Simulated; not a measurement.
Level of theory: DFT PBE, scalar-relativistic, plane waves, PAW. Settings: cutoff 420 eV, Γ-centred meshes spaced at most about 0.3 Å⁻¹, and about 0.25 Å⁻¹ or finer for metals (2π included), Gaussian smearing. No spin polarisation.

Temperature and zero-point effects are left out.

Two forms of RbZr2Si3 were relaxed alike.

A.

```cif
data_structure
_symmetry_space_group_name_H-M 'Pmm2'
_symmetry_Int_Tables_number 25
_cell_length_a 3.6170
_cell_length_b 3.8662
_cell_length_c 10.5647
_cell_angle_alpha 90.000
_cell_angle_beta 90.000
_cell_angle_gamma 90.000
_cell_volume 147.74
loop_
_atom_site_label
_atom_site_type_symbol
_atom_site_symmetry_multiplicity
_atom_site_Wyckoff_symbol
_atom_site_fract_x
_atom_site_fract_y
_atom_site_fract_z
_atom_site_occupancy
Rb1 Rb 1 b 0.00000 0.50000 0.66447 1
Zr1 Zr 1 a 0.00000 0.00000 0.05973 1
Zr2 Zr 1 c 0.50000 0.00000 0.34090 1
Si1 Si 1 d 0.50000 0.50000 0.16089 1
Si2 Si 1 d 0.50000 0.50000 0.94151 1
Si3 Si 1 b 0.00000 0.50000 0.33250 1
```

B.

```cif
data_structure
_symmetry_space_group_name_H-M 'Cm'
_symmetry_Int_Tables_number 8
_cell_length_a 9.5168
_cell_length_b 3.7523
_cell_length_c 9.5725
_cell_angle_alpha 90.000
_cell_angle_beta 113.591
_cell_angle_gamma 90.000
_cell_volume 313.27
loop_
_atom_site_label
_atom_site_type_symbol
_atom_site_symmetry_multiplicity
_atom_site_Wyckoff_symbol
_atom_site_fract_x
_atom_site_fract_y
_atom_site_fract_z
_atom_site_occupancy
Rb1 Rb 2 a 0.18784 0.00000 0.56534 1
Zr1 Zr 2 a 0.11936 0.50000 0.94297 1
Zr2 Zr 2 a 0.91215 0.50000 0.14714 1
Si1 Si 2 a 0.76756 0.00000 0.27968 1
Si2 Si 2 a 0.39294 0.50000 0.91551 1
Si3 Si 2 a 0.62015 0.50000 0.14937 1
```

Question: Which would you expect to be lower, and how large is the difference?

Answer: B is lower, by 18 meV/atom. A has space group Pmm2 (No. 25), 24.6 Å³/atom and no gap on its mesh; B has space group Cm (No. 8), 26.1 Å³/atom and no gap. Counting Si atoms around Rb and Zr (those within 1.25 times the shortest such distance or 1.15 times the sum of covalent radii; a plus sign parts nearer from farther groups; a slash parts the counts of unlike sites), A has Rb 3, Zr 6/8+2 and B has Rb 6, Zr 6/8. A holds Si–Si pairs (shortest 2.32 Å); B holds Si–Si chains (shortest 2.38 Å). The lower one is the more open, so pressure narrows the difference. In A, Rb has 3 Si at 3.44–3.51 Å, 2 Rb at 3.62 Å, 2 Rb at 3.87 Å and 4 Zr at 4.32 Å; Zr on its first site is surrounded by 8 Si at 2.85–2.93 Å, 2 Si at 3.47 Å and 2 Zr at 3.48 Å; Si on its first site has 1 Si at 2.32 Å, 2 Si at 2.56 Å and 6 Zr at 2.71–2.85 Å; 3 more sites not described. In B, Rb has 6 Si at 3.64–3.84 Å, 2 Rb at 3.75 Å and 5 Zr at 4.25–4.35 Å; Zr on its first site has 5 Si at 2.72–2.79 Å, 1 Si at 2.96 Å, 3 Zr at 3.28–3.29 Å, 2 Zr at 3.75 Å and 3 Rb at 4.25–4.35 Å; Si on its first site has 2 Si at 2.38 Å, 4 Zr at 2.90–3.10 Å, 3 Rb at 3.64–3.84 Å and 2 Si at 3.75 Å; 3 more sites not described. Both come from invented guesses.

For metals, differences of a few meV/atom aren't resolved. Cells relaxed within their symmetry can be saddle points.
